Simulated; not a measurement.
GaBAs₂, ordered on the zincblende lattice (R3m) with 8 atoms a cell: a relaxation of cell and atoms in a PAW code (PBE). The start is a rough guess from atomic radii.

```yaml
crystal:
  lattice:
    - [1.7938838131, 1.0356993024, 11.7176]
    - [-1.7938838131, 1.0356993024, 11.7176]
    - [0.0, -2.0713986048, 11.7176]
  atoms:
    - { symbol: B, position: [1.0, 0.0, 0.0] }
    - { symbol: B, position: [0.25, 0.25, 0.25] }
    - { symbol: Ga, position: [0.5, 0.5, 0.5] }
    - { symbol: Ga, position: [0.75, 0.75, 0.75] }
    - { symbol: As, position: [0.3125, 0.3125, 0.3125] }
    - { symbol: As, position: [0.5625, 0.5625, 0.5625] }
    - { symbol: As, position: [0.8125, 0.8125, 0.8125] }
    - { symbol: As, position: [0.0625, 0.0625, 0.0625] }
kpoints:
  mp_grid: { grid: [8, 8, 8] }
hamiltonian:
  xc: pbe
scf:
  occupations: { method: fermi_dirac, width: 0.02 }
relax:
  f_tol: 0.005
  cell: {}
```

The trajectory has 9 recorded frames, each with fractional positions and then forces in eV/Å along x, y and z. The last, and any step after a large change of cell, is solved on a basis re-selected at its cell; pressure is positive in compression.

Step 1: energy 0.0 meV/atom from step 1, largest force component 4.228 eV/Å, pressure +19.13 GPa; a = 11.899 Å, b = 11.899 Å, c = 11.899 Å, α = 17.34°, β = 17.34°, γ = 17.34°
```
B  0.0000 0.0000 0.0000     0.000   0.000  -0.126
B  0.2500 0.2500 0.2500     0.000   0.000   0.347
Ga 0.5000 0.5000 0.5000     0.000   0.000   0.079
Ga 0.7500 0.7500 0.7500     0.000   0.000  -0.422
As 0.3125 0.3125 0.3125     0.000   0.000  -0.059
As 0.5625 0.5625 0.5625     0.000   0.000   4.228
As 0.8125 0.8125 0.8125     0.000   0.000   0.050
As 0.0625 0.0625 0.0625     0.000   0.000  -4.095
```

Step 2: energy -231.5 meV/atom from step 1, largest force component 1.733 eV/Å, pressure +6.71 GPa; a = 12.132 Å, b = 12.132 Å, c = 12.132 Å, α = 17.44°, β = 17.44°, γ = 17.44°
```
B  0.9975 0.9975 0.9975     0.000   0.000   0.270
B  0.2517 0.2517 0.2517     0.000   0.000   1.035
Ga 0.5027 0.5027 0.5027     0.000   0.000   0.373
Ga 0.7479 0.7479 0.7479     0.000   0.000  -0.137
As 0.3127 0.3127 0.3127     0.000   0.000  -0.628
As 0.5680 0.5680 0.5680     0.000   0.000   0.983
As 0.8124 0.8124 0.8124     0.000   0.000  -0.164
As 0.0571 0.0571 0.0571     0.000   0.000  -1.733
```

Step 3: energy -288.3 meV/atom from step 1, largest force component 0.253 eV/Å, pressure +0.22 GPa; a = 12.710 Å, b = 12.710 Å, c = 12.710 Å, α = 16.69°, β = 16.69°, γ = 16.69°
```
B  0.9960 0.9960 0.9960     0.000   0.000   0.210
B  0.2560 0.2560 0.2560     0.000   0.000  -0.060
Ga 0.5053 0.5053 0.5053     0.000   0.000  -0.066
Ga 0.7461 0.7461 0.7461     0.000   0.000  -0.067
As 0.3119 0.3119 0.3119     0.000   0.000  -0.074
As 0.5714 0.5714 0.5714     0.000   0.000   0.174
As 0.8110 0.8110 0.8110     0.000   0.000   0.135
As 0.0523 0.0523 0.0523     0.000   0.000  -0.253
```

Problem. How does the relaxation go on, and where does it end?

Solution.
Step 4: energy -292.0 meV/atom from step 1, largest force component 0.090 eV/Å, pressure -0.16 GPa; a = 12.512 Å, b = 12.512 Å, c = 12.512 Å, α = 17.17°, β = 17.17°, γ = 17.17°
```
B  0.9961 0.9961 0.9961     0.000   0.000   0.072
B  0.2560 0.2560 0.2560     0.000   0.000  -0.041
Ga 0.5048 0.5048 0.5048     0.000   0.000   0.059
Ga 0.7453 0.7453 0.7453     0.000   0.000   0.090
As 0.3121 0.3121 0.3121     0.000   0.000  -0.058
As 0.5718 0.5718 0.5718     0.000   0.000  -0.037
As 0.8115 0.8115 0.8115     0.000   0.000  -0.021
As 0.0523 0.0523 0.0523     0.000   0.000  -0.064
```

Step 5: energy -292.3 meV/atom from step 1, largest force component 0.036 eV/Å, pressure -0.02 GPa; a = 12.546 Å, b = 12.546 Å, c = 12.546 Å, α = 17.08°, β = 17.08°, γ = 17.08°
```
B  0.9961 0.9961 0.9961     0.000   0.000   0.020
B  0.2558 0.2558 0.2558     0.000   0.000   0.014
Ga 0.5050 0.5050 0.5050     0.000   0.000   0.011
Ga 0.7456 0.7456 0.7456     0.000   0.000   0.021
As 0.3119 0.3119 0.3119     0.000   0.000   0.006
As 0.5718 0.5718 0.5718     0.000   0.000  -0.036
As 0.8115 0.8115 0.8115     0.000   0.000  -0.005
As 0.0522 0.0522 0.0522     0.000   0.000  -0.030
```

Step 6: energy -292.3 meV/atom from step 1, largest force component 0.004 eV/Å, pressure 0.00 GPa; a = 12.545 Å, b = 12.545 Å, c = 12.545 Å, α = 17.08°, β = 17.08°, γ = 17.08°
```
B  0.9961 0.9961 0.9961     0.000   0.000   0.001
B  0.2558 0.2558 0.2558     0.000   0.000  -0.003
Ga 0.5050 0.5050 0.5050     0.000   0.000  -0.001
Ga 0.7456 0.7456 0.7456     0.000   0.000  -0.002
As 0.3119 0.3119 0.3119     0.000   0.000   0.004
As 0.5717 0.5717 0.5717     0.000   0.000   0.002
As 0.8115 0.8115 0.8115     0.000   0.000   0.001
As 0.0522 0.0522 0.0522     0.000   0.000  -0.002
```

Step 7: energy -293.7 meV/atom from step 1, largest force component 0.003 eV/Å, pressure +0.08 GPa; a = 12.545 Å, b = 12.545 Å, c = 12.545 Å, α = 17.08°, β = 17.08°, γ = 17.08°
```
B  0.9961 0.9961 0.9961     0.000   0.000   0.002
B  0.2558 0.2558 0.2558     0.000   0.000  -0.002
Ga 0.5050 0.5050 0.5050     0.000   0.000  -0.001
Ga 0.7456 0.7456 0.7456     0.000   0.000  -0.002
As 0.3119 0.3119 0.3119     0.000   0.000   0.003
As 0.5717 0.5717 0.5717     0.000   0.000   0.002
As 0.8115 0.8115 0.8115     0.000   0.000   0.001
As 0.0522 0.0522 0.0522     0.000   0.000  -0.003
```

Step 8: energy -293.7 meV/atom from step 1, largest force component 0.002 eV/Å, pressure 0.00 GPa; a = 12.549 Å, b = 12.549 Å, c = 12.549 Å, α = 17.08°, β = 17.08°, γ = 17.08°
```
B  0.9961 0.9961 0.9961     0.000   0.000   0.001
B  0.2558 0.2558 0.2558     0.000   0.000   0.000
Ga 0.5050 0.5050 0.5050     0.000   0.000  -0.001
Ga 0.7456 0.7456 0.7456     0.000   0.000  -0.001
As 0.3119 0.3119 0.3119     0.000   0.000  -0.001
As 0.5717 0.5717 0.5717     0.000   0.000  -0.001
As 0.8115 0.8115 0.8115     0.000   0.000   0.001
As 0.0522 0.0522 0.0522     0.000   0.000   0.002
```

Step 9: energy -293.7 meV/atom from step 1, largest force component 0.002 eV/Å, pressure 0.00 GPa; a = 12.549 Å, b = 12.549 Å, c = 12.549 Å, α = 17.08°, β = 17.08°, γ = 17.08°
```
B  0.9961 0.9961 0.9961     0.000   0.000   0.001
B  0.2558 0.2558 0.2558     0.000   0.000   0.000
Ga 0.5050 0.5050 0.5050     0.000   0.000  -0.001
Ga 0.7456 0.7456 0.7456     0.000   0.000  -0.001
As 0.3119 0.3119 0.3119     0.000   0.000  -0.001
As 0.5717 0.5717 0.5717     0.000   0.000  -0.001
As 0.8115 0.8115 0.8115     0.000   0.000   0.001
As 0.0522 0.0522 0.0522     0.000   0.000   0.002
```

In 7 steps the volume changed by +13.8 %; between the first SCF and the last, each on a basis chosen for its cell, the energy fell by 294 meV an atom. Final cell: space group R3m (No. 160), trigonal; conventional cell a = 3.727 Å, c = 37.091 Å, 18.59 Å³ an atom. B is surrounded by 4 As at 2.08–2.25 Å; Ga is surrounded by 4 As at 2.37–2.47 Å; Ga is surrounded by 4 As at 2.37–2.44 Å; As is surrounded by 4 B at 2.08–2.25 Å; As is surrounded by 3 B at 2.25 Å and 1 Ga at 2.47 Å; As is surrounded by 4 Ga at 2.37–2.44 Å; As is surrounded by 1 B at 2.08 Å and 3 Ga at 2.37 Å.

Command: `dft run input.yaml --threads 4 --pin off --max-ram 6451MiB --backend cpu --events-out ev --progress --plain --runs-dir out`. It took 2.9 min on 4 threads of AMD EPYC (Zen 3), with other jobs on the host; peak host memory 0.78 GiB.

Note: simulated data, non-magnetic, for a generated structure that need not be the stable one.
